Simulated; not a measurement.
# ScBi (rocksalt type): from bands to localised orbitals, part 2 of 3

Where do the localised orbitals of ScBi (rocksalt type) sit, how far are they spread, and how do the settings change that? The runs, in order: PBE, anion s p, 6×6×6; PBE, anion s p, 4×4×4; PBE, anion p, 6×6×6; PBE, metal d and anion p, 6×6×6; PBE, metal d and anion p, disentangled, 6×6×6; PBE, metal d, 6×6×6; r2SCAN, anion s p, 6×6×6; r2SCAN, anion p, 6×6×6; r2SCAN, metal d, 6×6×6 (level, trial orbitals, Wannier mesh).

Plane waves, PAW; no spin-orbit coupling unless a run is so named.

### Step 6. PBE, metal d and anion p, disentangled, 6×6×6

The input, input.yaml:

```yaml
crystal:
  lattice:
    - [0.0, 3.0069059513, 3.0069059513]
    - [3.0069059513, 0.0, 3.0069059513]
    - [3.0069059513, 3.0069059513, 0.0]
  atoms:
    - { symbol: Sc, position: [0.0, 0.0, 0.0] }
    - { symbol: Bi, position: [0.5, 0.5, 0.5] }
kpoints:
  mp_grid: { grid: [6, 6, 6] }
  band_path:
    path:
      - [[0.0, 0.0, 0.0], [0.5, -4.659168460561e-35, 0.5], [0.625, 0.25, 0.625]]
      - [[0.375, 0.375, 0.75], [0.0, 0.0, 0.0], [0.5, 0.5, 0.5], [0.5, 0.25, 0.75], [0.5, -4.659168460561e-35, 0.5]]
    npoints: 10
hamiltonian:
  xc: pbe
scf:
  occupations: { method: fermi_dirac, width: 0.02 }
  n_extra_bands: 8
output:
  forces: false
  stress: false
  eigenvalues: true
  wannier:
    kmesh: [6, 6, 6]
    projections: [{ species: Sc, l: d, shell: 3 }, { species: Bi, l: p, shell: 6 }]
    minimise: true
    write_hr: true
    conv_tol: 1.0e-08
    max_iter: 3000
    disentanglement: { window: [1.57, 20.57], frozen_window: [5.57, 12.57] }
```

Launch:

```bash
dft run input.yaml --threads 4 --pin off --max-ram 3686MiB --backend cpu --events-out ev --progress --plain --runs-dir out
```

Log:

```text
Warning: RAYON_NUM_THREADS=4 ignored (pool sized by the plan → 4); use --threads N
scf.n_extra_bands = 8 over 13 filled bands (N_el = 26.0): the run solves 21 bands
Engine: dft, aarch64-unknown-linux-gnu
Pseudopotentials: kind: paw
Pseudopotential: Sc, paw, valence charge 11, recommended cutoff 420 eV (normal), Sc.paw
Pseudopotential: Bi, paw, valence charge 15, recommended cutoff 420 eV (normal), Bi.paw
Functional definition: PBE
  parameter kappa = 0.804
  parameter beta = 0.06672455060314922
  exchange = pbe_x(kappa = kappa, mu = beta*pi^2/3)
  correlation = pbe_c(beta = beta)
Crystal: 2 atoms, lattice volume = 54.374 Å³
Basis set: ecut = 420 eV, 1067 PW (Γ)
Bands: 21, of which v1, the nominal top of the filled ones, is band 13 counted from 1 (12 counted from 0)
Symmetry: 48 space group operations
Space group: Fm-3m (ITA 225), of the structure as read, at distance tolerance 3.8e-5 Å
k-points: 16 of 216
Non-local potential: Sc, projectors of the file, l = 0: 3, l = 1: 2, l = 2: 3, l = 3: 1
Non-local potential: Bi, projectors of the file, l = 0: 2, l = 1: 2, l = 2: 2, l = 3: 2
PAW form: soft (Blöchl's): semilocal exchange-correlation on the pseudo side does not see the compensation charge
PAW one-centre angular grid: Sc, 590 points (default); XC on 64 Gauss nodes
PAW one-centre angular grid: Bi, 590 points (default); XC on 64 Gauss nodes
Initial density: superposition of atomic densities (neutral atoms: chi_scale 0, normalization atom), corrected by the library's trained network
Initial wavefunctions: pseudopotential atomic-orbital guess
Functional: x = pbe(κ = 0.804, μ = 0.2195149727645171), c = pbe(β = 0.06672455060314922)
SCF iter   1: F=—  HF=-14533.715567 eV  |F-HF|=—  |Δ(HF+E_count)|=         —  Δρ=2.02e-3  dr2=4.11e-3  ethr=1.77e-3  ⟨swp⟩=5.8  Hψ=1456  notcnv=0
preconditioner: auto → Kerker (q_TF=auto, 2.413 Å⁻¹)  [metal: Δε(μ)=0.037 eV  Ē_g=8.090 eV  σ=0.020 eV  W_gap=0.41  n_scr=14 (ndim 8)  ℏωp=14.2 eV  f_vac=0.000  D(μ)=1.53/eV (n_scr^D=14)]
SCF iter   2: F=—  HF=-14533.715419 eV  |F-HF|=—  |Δ(HF+E_count)|=   1.48e-4  Δρ=1.17e-3  dr2=1.44e-3  ethr=1.58e-5  ⟨swp⟩=2.2  Hψ=580  notcnv=0  defer=31
SCF iter   3: F=—  HF=-14533.715265 eV  |F-HF|=—  |Δ(HF+E_count)|=   1.54e-4  Δρ=1.94e-4  dr2=3.41e-5  ethr=5.55e-6  ⟨swp⟩=2.1  Hψ=412  notcnv=0  defer=31
SCF iter   4: F=—  HF=-14533.715273 eV  |F-HF|=—  |Δ(HF+E_count)|=   8.31e-6  Δρ=5.96e-5  dr2=2.77e-6  ethr=1.31e-7  ⟨swp⟩=2.5  Hψ=427  notcnv=0  defer=31
SCF iter   5: F=—  HF=-14533.715274 eV  |F-HF|=—  |Δ(HF+E_count)|=   5.27e-7  Δρ=2.18e-5  dr2=4.42e-7  ethr=1.07e-8  ⟨swp⟩=2.6  Hψ=409  notcnv=0  defer=31
SCF iter   6: F=-14533.715274 eV  HF=-14533.715274 eV  |F-HF|=1.31e-8  |Δ(HF+E_count)|=   4.64e-8  Δρ=5.98e-6  dr2=3.45e-8  ethr=3.85e-10  ⟨swp⟩=6.7  Hψ=1024  notcnv=0
SCF 1 converged in 6 iterations: F = -14533.715274 eV  dr2 = 3.45e-8
NSCF: frozen V_eff on 62 k-points
NSCF: frozen V_eff on 19 k-points
the Wannier pass solved 19 of the 216 points of its mesh, and has the states at the others by symmetry: states obtained by the crystal's operations at points that were solved too leave a residual of 7.02e-13 eV (read by the count's bands and the next), within 4.17e-6 eV
NSCF: frozen V_eff on 19 k-points
the Wannier pass solved 19 of the 216 points of its mesh, and has the states at the others by symmetry: states obtained by the crystal's operations at points that were solved too leave a residual of 5.76e-13 eV (read by the count's bands and the next), within 4.17e-6 eV
SCF converged after 6 iterations
Free energy (F): -14533.715274 eV
Harris-Foulkes:  -14533.715274 eV  (|F-HF|=1.31e-8)
Internal energy: -14533.713237 eV  (E = F + TS)
E sigma→0 (E₀):  -14533.714255 eV
Entropy (-TS):   -0.002037 eV (-1.018 meV/atom)
Fermi energy:    10.696784 eV
--- Per-component energies (eV) ---
  E_band       = -246.151308
  E_kinetic    = 565.980968
  E_local      = -2294.147784  (includes V_loc(G=0)·N_el)
  E_nonlocal   = 640.151397
  E_hartree    = 759.300023
  E_xc         = -255.779232
  E_vxc        = -273.994927  (∫ρ·V_xc dr)
  E_paw        = -11619.469744  (= ΣΔE_a)
  E_vpaw       = -402.747127  (= ΣTr[D̂ρ^β])
  E_aug_tail   = -0.000444  (compensation charges beyond the density's cutoff)
  E_ewald      = -2329.748422
  E_smearing   = -0.002037  (= −TS)
  E_closure    = -0.000000  (closes the sum)
  Σ components = -14533.715274   (vs F -14533.715274, Δ=0.00e0)
--- Band table (eV; the first three rows and the last of 16) ---
  k-point 0: bands = ["-39.3223", "-17.9397", "-17.9397", "-17.9397", "-11.3006", "-11.3006", "-11.2467", "-11.2467", "-11.2467", "-0.7768", "11.5662", "11.5662", "11.5662", "11.9256", "11.9256", "12.0999", "12.0999", "12.0999", "14.1894", "17.6959", "20.4924"]
  k-point 1: bands = ["-39.3218", "-17.9479", "-17.9426", "-17.9426", "-11.2940", "-11.2940", "-11.2445", "-11.2425", "-11.2425", "-0.5243", "9.5696", "10.5294", "10.5294", "11.8026", "11.8026", "12.0691", "13.6595", "13.6595", "15.8342", "17.8396", "19.3850"]
  k-point 2: bands = ["-39.3209", "-17.9643", "-17.9486", "-17.9486", "-11.2814", "-11.2814", "-11.2403", "-11.2335", "-11.2335", "0.0880", "7.2712", "9.5816", "9.5816", "12.2033", "12.2033", "12.3243", "15.0744", "15.1392", "15.1392", "17.7855", "17.7855"]
  k-point 15: bands = ["-39.3201", "-17.9613", "-17.9553", "-17.9539", "-11.3004", "-11.2796", "-11.2469", "-11.2266", "-11.2170", "0.6088", "7.5881", "8.5883", "8.8158", "11.8750", "12.6449", "12.6817", "12.8076", "13.1221", "15.9040", "18.3007", "19.9662"]
Wannier search: line search 1 of at most 3000: gauge-dependent spread (as the search counts it) 1.2584252 Å², largest recent change 1.9e-1 Å² and fall left 1.3e-4 Å² against conv_tol 1.0e-8 Å², 0 stops escaped
```

Run time: 2.5 s. Hardware: 4 threads of Arm Neoverse V2, shared host; peak memory 0.35 GiB.

wannier.win, as written (k points left out):

```
! dft wannier90 interface
! projections by site (counted from 0) and shell: 0 3D, 1 6P
! states of the run's bands (counted from 1): 1-23
num_bands = 23
num_wann  = 8
num_iter  = 2000
conv_tol = 1e-8
conv_window = 5
dis_win_min = 1.57
dis_win_max = 20.57
dis_froz_min = 5.57
dis_froz_max = 12.57
dis_num_iter = 10000
guiding_centres = true
write_hr = true

begin unit_cell_cart
Ang
  0.0  3.0069059513  3.0069059513
  3.0069059513  0.0  3.0069059513
  3.0069059513  3.0069059513  0.0
end unit_cell_cart

begin atoms_frac
Sc  0.0  0.0  0.0
Bi  0.5  0.5  0.5
end atoms_frac

mp_grid = 6 6 6
```

The windows are typed on the program's own energy scale, on which the last band filled by count tops at 11.57 eV (the bands overlap, so it is not filled everywhere).

The head of wannier.spreads.toml:

```toml
omega_i_ang2 = 16.75767499190684
omega_d_ang2 = 0.00000000000000000000000017605808084997652
omega_od_ang2 = 1.1824486620285994
omega_total_ang2 = 17.940123653935437
least_projectability = 0.6014049424256686
b_vectors_match_mmn = true
n_iter = 28
converged = true
rejected_fitted_steps = 1
dis_converged = true
dis_n_iter = 97
dis_n_moved = 0
dis_level_miss = 0.0032415728003445284
```

The functions (centres in Å, on-site energies from the highest level of the last filled band):

```
n      x      y      z  spread (Å²)  on-site (eV)  nearest atoms  distance (Å)
1  0.000  0.000  0.000        1.405         1.096            Sc1          0.00
2  0.000  0.000  0.000        1.733         0.457            Sc1          0.00
3  0.000  0.000  0.000        1.733         0.457            Sc1          0.00
4  0.000  0.000  0.000        1.405         1.096            Sc1          0.00
5  0.000  0.000  0.000        1.733         0.457            Sc1          0.00
6  3.007  3.007  3.007        3.310        -1.710            Bi2          0.00
7  3.007  3.007  3.007        3.310        -1.710            Bi2          0.00
8  3.007  3.007  3.007        3.310        -1.710            Bi2          0.00
```

The largest hoppings ⟨m, 0|H|n, R⟩, one of each Hermitian pair (signs follow the phases of the functions):

```
m  n       R  distance (Å)  t (eV)
6  1   1 1 0          3.01  -0.724
6  1   0 0 1          3.01   0.724
7  1   0 0 1          3.01   0.724
7  1   1 1 0          3.01  -0.724
8  8  1 -1 0          4.25   0.670
6  6  0 1 -1          4.25   0.670
7  7   0 1 0          4.25   0.670
8  4   1 0 1          3.01   0.628
8  4   0 1 0          3.01  -0.628
8  4   0 1 1          3.01   0.628
8  4   1 0 0          3.01  -0.628
6  4   1 0 1          3.01  -0.627
6  4   0 1 0          3.01   0.627
7  4   0 1 1          3.01  -0.627
```

Interpolated bands at the corners of the path, eV from the highest level of the last filled band:

```
point     e1     e2     e3     e4    e5    e6    e7    e8
    Γ   0.00   0.00   0.00   0.36  0.36  0.53  0.53  0.53
    X  -4.31  -1.63  -1.63  -1.10  0.78  1.24  1.24  1.78
    U  -3.93  -3.66  -2.07   0.02  1.05  1.33  1.66  1.95
    K  -3.93  -3.66  -2.07   0.02  1.05  1.33  1.66  1.95
    Γ   0.00   0.00   0.00   0.36  0.36  0.53  0.53  0.53
    L  -5.28  -2.32  -2.32   0.88  0.88  1.13  4.39  4.39
    W  -3.57  -3.57  -3.02   0.88  0.88  1.19  1.25  1.52
    X  -4.31  -1.63  -1.63  -1.10  0.78  1.24  1.24  1.78
```

Along the path each interpolated band stays within 0.07, 0.02, 0.02, 0.04, 0.04, 0.10, 0.18, 0.56 eV of the nearest computed level, from the lowest band up; bands outside the frozen window needn't match, and between the mesh's points a coarse mesh lets the others stray too.

### Step 7. PBE, metal d, 6×6×6

input.yaml, as its differences from that of step 6:

```diff
@@ -19,3 +19,3 @@
   occupations: { method: fermi_dirac, width: 0.02 }
-  n_extra_bands: 8
+  n_extra_bands: 6
 output:
@@ -26,3 +26,3 @@
     kmesh: [6, 6, 6]
-    projections: [{ species: Sc, l: d, shell: 3 }, { species: Bi, l: p, shell: 6 }]
+    projections: [{ species: Sc, l: d, shell: 3 }]
     minimise: true
@@ -31,2 +31 @@
     max_iter: 3000
-    disentanglement: { window: [1.57, 20.57], frozen_window: [5.57, 12.57] }
```

Launch:

```bash
dft run input.yaml --threads 4 --pin off --max-ram 3686MiB --backend cpu --events-out ev --progress --plain --runs-dir out
```

Log:

```text
Warning: RAYON_NUM_THREADS=4 ignored (pool sized by the plan → 4); use --threads N
scf.n_extra_bands = 6 over 13 filled bands (N_el = 26.0): the run solves 19 bands
[... 9 set-up lines as earlier in the session ...]
Crystal: 2 atoms, lattice volume = 54.374 Å³
Basis set: ecut = 420 eV, 1067 PW (Γ)
Bands: 19, of which v1, the nominal top of the filled ones, is band 13 counted from 1 (12 counted from 0)
[... 2 set-up lines as earlier in the session ...]
k-points: 16 of 216
[... 8 set-up lines as earlier in the session ...]
SCF iter   1: F=—  HF=-14533.715499 eV  |F-HF|=—  |Δ(HF+E_count)|=         —  Δρ=2.02e-3  dr2=4.13e-3  ethr=1.77e-3  ⟨swp⟩=5.5  Hψ=1329  notcnv=0
preconditioner: auto → Kerker (q_TF=auto, 2.413 Å⁻¹)  [metal: Δε(μ)=0.037 eV  Ē_g=6.818 eV  σ=0.020 eV  W_gap=0.41  n_scr=14 (ndim 8)  ℏωp=14.2 eV  f_vac=0.000  D(μ)=1.53/eV (n_scr^D=14)]
SCF iter   2: F=—  HF=-14533.715410 eV  |F-HF|=—  |Δ(HF+E_count)|=   8.96e-5  Δρ=1.14e-3  dr2=1.37e-3  ethr=1.59e-5  ⟨swp⟩=2.2  Hψ=553  notcnv=0  defer=14
SCF iter   3: F=—  HF=-14533.715264 eV  |F-HF|=—  |Δ(HF+E_count)|=   1.46e-4  Δρ=2.02e-4  dr2=3.70e-5  ethr=5.26e-6  ⟨swp⟩=2.0  Hψ=391  notcnv=0  defer=14
SCF iter   4: F=—  HF=-14533.715273 eV  |F-HF|=—  |Δ(HF+E_count)|=   8.86e-6  Δρ=6.01e-5  dr2=2.67e-6  ethr=1.42e-7  ⟨swp⟩=2.3  Hψ=394  notcnv=0  defer=14
SCF iter   5: F=—  HF=-14533.715274 eV  |F-HF|=—  |Δ(HF+E_count)|=   7.26e-7  Δρ=2.17e-5  dr2=4.30e-7  ethr=1.03e-8  ⟨swp⟩=2.5  Hψ=398  notcnv=0  defer=14
SCF iter   6: F=-14533.715274 eV  HF=-14533.715274 eV  |F-HF|=9.42e-9  |Δ(HF+E_count)|=   6.66e-8  Δρ=6.00e-6  dr2=3.31e-8  ethr=3.85e-10  ⟨swp⟩=6.1  Hψ=808  notcnv=0
SCF 1 converged in 6 iterations: F = -14533.715274 eV  dr2 = 3.31e-8
NSCF: frozen V_eff on 62 k-points
NSCF: frozen V_eff on 19 k-points
the Wannier pass solved 19 of the 216 points of its mesh, and has the states at the others by symmetry: states obtained by the crystal's operations at points that were solved too leave a residual of 7.04e-13 eV (read by the count's bands and the next), within 4.17e-6 eV
NSCF: frozen V_eff on 19 k-points
the Wannier pass solved 19 of the 216 points of its mesh, and has the states at the others by symmetry: states obtained by the crystal's operations at points that were solved too leave a residual of 7.91e-13 eV (read by the count's bands and the next), within 4.17e-6 eV
NSCF: frozen V_eff on 19 k-points
the Wannier pass solved 19 of the 216 points of its mesh, and has the states at the others by symmetry: states obtained by the crystal's operations at points that were solved too leave a residual of 3.88e-13 eV (read by the count's bands and the next), within 4.17e-6 eV
SCF converged after 6 iterations
Free energy (F): -14533.715274 eV
Harris-Foulkes:  -14533.715274 eV  (|F-HF|=9.42e-9)
Internal energy: -14533.713237 eV  (E = F + TS)
E sigma→0 (E₀):  -14533.714255 eV
Entropy (-TS):   -0.002037 eV (-1.018 meV/atom)
Fermi energy:    10.696785 eV
--- Per-component energies (eV) ---
  E_band       = -246.151438
  E_kinetic    = 565.980877
  E_local      = -2294.147893  (includes V_loc(G=0)·N_el)
  E_nonlocal   = 640.151579
  E_hartree    = 759.300076
  E_xc         = -255.779229
  E_vxc        = -273.994922  (∫ρ·V_xc dr)
  E_paw        = -11619.469781  (= ΣΔE_a)
  E_vpaw       = -402.747152  (= ΣTr[D̂ρ^β])
  E_aug_tail   = -0.000444  (compensation charges beyond the density's cutoff)
  E_ewald      = -2329.748422
  E_smearing   = -0.002037  (= −TS)
  E_closure    = -0.000000  (closes the sum)
  Σ components = -14533.715274   (vs F -14533.715274, Δ=0.00e0)
--- Band table (eV; the first three rows and the last of 16) ---
  k-point 0: bands = ["-39.3222", "-17.9397", "-17.9397", "-17.9397", "-11.3006", "-11.3006", "-11.2467", "-11.2467", "-11.2467", "-0.7768", "11.5662", "11.5662", "11.5662", "11.9257", "11.9257", "12.0999", "12.0999", "12.0999", "14.1894"]
  k-point 1: bands = ["-39.3218", "-17.9479", "-17.9426", "-17.9426", "-11.2940", "-11.2940", "-11.2445", "-11.2425", "-11.2425", "-0.5243", "9.5696", "10.5294", "10.5294", "11.8026", "11.8026", "12.0691", "13.6595", "13.6595", "15.8342"]
  k-point 2: bands = ["-39.3209", "-17.9643", "-17.9486", "-17.9486", "-11.2814", "-11.2814", "-11.2403", "-11.2336", "-11.2336", "0.0880", "7.2712", "9.5816", "9.5816", "12.2033", "12.2033", "12.3243", "15.0744", "15.1392", "15.1392"]
  k-point 15: bands = ["-39.3201", "-17.9613", "-17.9553", "-17.9539", "-11.3004", "-11.2797", "-11.2469", "-11.2266", "-11.2170", "0.6088", "7.5881", "8.5883", "8.8158", "11.8750", "12.6449", "12.6817", "12.8076", "13.1221", "15.9040"]
Wannier search: line search 1 of at most 3000: gauge-dependent spread (as the search counts it) 0.1957897 Å², largest recent change 2.5e-2 Å² and fall left 7.2e-6 Å² against conv_tol 1.0e-8 Å², 0 stops escaped
```

Run time: 2 s. Hardware: 4 threads of Arm Neoverse V2, shared host; peak memory 0.4 GiB.

wannier.win, as written (k points left out):

```
! dft wannier90 interface
! projections by site (counted from 0) and shell: 0 3D
! states of the run's bands (counted from 1): combinations of 11-19
! their least projectability: 0.6117
num_bands = 5
num_wann  = 5
num_iter  = 2000
conv_tol = 1e-8
conv_window = 5
guiding_centres = true
write_hr = true

begin unit_cell_cart
Ang
  0.0  3.0069059513  3.0069059513
  3.0069059513  0.0  3.0069059513
  3.0069059513  3.0069059513  0.0
end unit_cell_cart

begin atoms_frac
Sc  0.0  0.0  0.0
Bi  0.5  0.5  0.5
end atoms_frac

mp_grid = 6 6 6
```

wannier.win names the bands that the functions span: combinations of 11-19 (counted from 1; 13 are filled by count, though the bands overlap). Combinations are drawn from entangled bands, so such a model needn't follow any one band.

The head of wannier.spreads.toml:

```toml
omega_i_ang2 = 13.576293795432186
omega_d_ang2 = 0.0000000000000000000000007589046285704374
omega_od_ang2 = 0.1957812067704157
omega_total_ang2 = 13.772075002202602
least_projectability = 0.61170030207487
b_vectors_match_mmn = true
n_iter = 7
converged = true
rejected_fitted_steps = 0
```

The functions (centres in Å, on-site energies from the highest level of the last filled band):

```
n      x      y      z  spread (Å²)  on-site (eV)  nearest atoms  distance (Å)
1  0.000  0.000  0.000        3.590        -0.028            Sc1          0.00
2  0.000  0.000  0.000        2.197         0.433            Sc1          0.00
3  0.000  0.000  0.000        2.197         0.433            Sc1          0.00
4  0.000  0.000  0.000        3.591        -0.027            Sc1          0.00
5  0.000  0.000  0.000        2.197         0.433            Sc1          0.00
```

The largest hoppings ⟨m, 0|H|n, R⟩, one of each Hermitian pair (signs follow the phases of the functions):

```
m  n        R  distance (Å)  t (eV)
1  1   1 1 -1          6.01   0.532
4  4  1 -1 -1          6.01   0.418
4  4   1 -1 1          6.01   0.418
5  5   1 -1 0          4.25  -0.237
5  5    0 0 1          4.25  -0.237
3  3   0 1 -1          4.25  -0.237
2  2   1 0 -1          4.25  -0.237
2  2    0 1 0          4.25  -0.237
3  3    1 0 0          4.25  -0.237
1  4   1 -1 1          6.01   0.198
4  1   1 -1 1          6.01   0.198
1  4  1 -1 -1          6.01  -0.198
4  1  1 -1 -1          6.01  -0.198
1  1   1 -1 1          6.01   0.189
```

Interpolated bands at the corners of the path, eV from the highest level of the last filled band:

```
point     e1     e2     e3    e4    e5
    Γ   0.00   0.00   0.00  0.36  0.36
    X  -1.10   0.78   1.24  1.24  1.98
    U  -0.19   0.15   1.03  1.20  1.39
    K  -0.19   0.15   1.03  1.20  1.39
    Γ   0.00   0.00   0.00  0.36  0.36
    L  -2.06  -2.06  -0.54  0.88  0.88
    W   0.32   0.62   0.62  1.22  1.73
    X  -1.10   0.78   1.24  1.24  1.98
```

Along the path each interpolated band stays within 1.54, 1.25, 1.42, 0.34, 0.36 eV of the nearest computed level, from the lowest band up.

Misses of an eV or more mean that the model does not follow those bands.

### Step 8. r2SCAN, anion s p, 6×6×6

input.yaml, as its differences from that of step 7:

```diff
@@ -16,3 +16,3 @@
 hamiltonian:
-  xc: pbe
+  xc: r2scan
 scf:
@@ -26,3 +26,3 @@
     kmesh: [6, 6, 6]
-    projections: [{ species: Sc, l: d, shell: 3 }]
+    projections: [{ species: Bi, l: s, shell: 6 }, { species: Bi, l: p, shell: 6 }]
     minimise: true
@@ -31 +31,5 @@
     max_iter: 3000
+  write_density: true
+  write_potential: true
+  elf: true
+  volumetric_format: npy
```

Launch:

```bash
dft run input.yaml --threads 4 --pin off --max-ram 3686MiB --backend cpu --events-out ev --progress --plain --runs-dir out
```

Log, shortened:

```text
Warning: RAYON_NUM_THREADS=4 ignored (pool sized by the plan → 4); use --threads N
scf.n_extra_bands = 6 over 13 filled bands (N_el = 26.0): the run solves 19 bands
[...]
[... 1 set-up line as earlier in the session ...]
Pseudopotential: Sc, paw, valence charge 11, recommended cutoff 500 eV (meta_gga), Sc.paw
Pseudopotential: Bi, paw, valence charge 15, recommended cutoff 500 eV (meta_gga), Bi.paw
Functional definition: r2SCAN
[...]
Crystal: 2 atoms, lattice volume = 54.374 Å³
[...]
Fermi energy:    10.750222 eV
[...]
--- Band table (eV; the first three rows and the last of 16) ---
  k-point 0: bands = ["-41.6022", "-19.2269", "-19.2269", "-19.2269", "-11.9892", "-11.9892", "-11.9277", "-11.9277", "-11.9277", "-1.3234", "11.7241", "11.7241", "11.7241", "11.9498", "11.9498", "12.0022", "12.0022", "12.0022", "14.8868"]
[...]
Wannier search: line search 1 of at most 3000: gauge-dependent spread (as the search counts it) 3.3698652 Å², largest recent change 2.8e-1 Å² and fall left 3.5e-4 Å² against conv_tol 1.0e-8 Å², 0 stops escaped
```

Wall time 4.1 s (4 threads of Arm Neoverse V2, shared host); peak memory 0.44 GiB.

wannier.win names the bands that the functions span: 10, combinations of 11-18 (counted from 1; 13 are filled by count, though the bands overlap). Combinations are drawn from entangled bands, so such a model needn't follow any one band.

The head of wannier.spreads.toml:

```toml
omega_i_ang2 = 10.219844706762274
omega_d_ang2 = 0.0013020484208479083
omega_od_ang2 = 1.8569704743131474
omega_total_ang2 = 12.07811722949627
least_projectability = 0.7218902453313435
b_vectors_match_mmn = true
n_iter = 33
converged = true
rejected_fitted_steps = 2
```

The functions (centres in Å, on-site energies from the highest level of the last filled band):

```
n      x      y      z  spread (Å²)  on-site (eV)  nearest atoms  distance (Å)
1  2.625  3.389  3.389        3.020        -5.323            Bi2          0.66
2  3.389  2.625  3.389        3.020        -5.323            Bi2          0.66
3  2.625  2.625  2.625        3.020        -5.323            Bi2          0.66
4  3.389  3.389  2.625        3.020        -5.323            Bi2          0.66
```

Along the path each interpolated band stays within 0.01, 0.42, 0.64, 0.67 eV of the nearest computed level, from the lowest band up.

(Continued in part 3 of 3.)
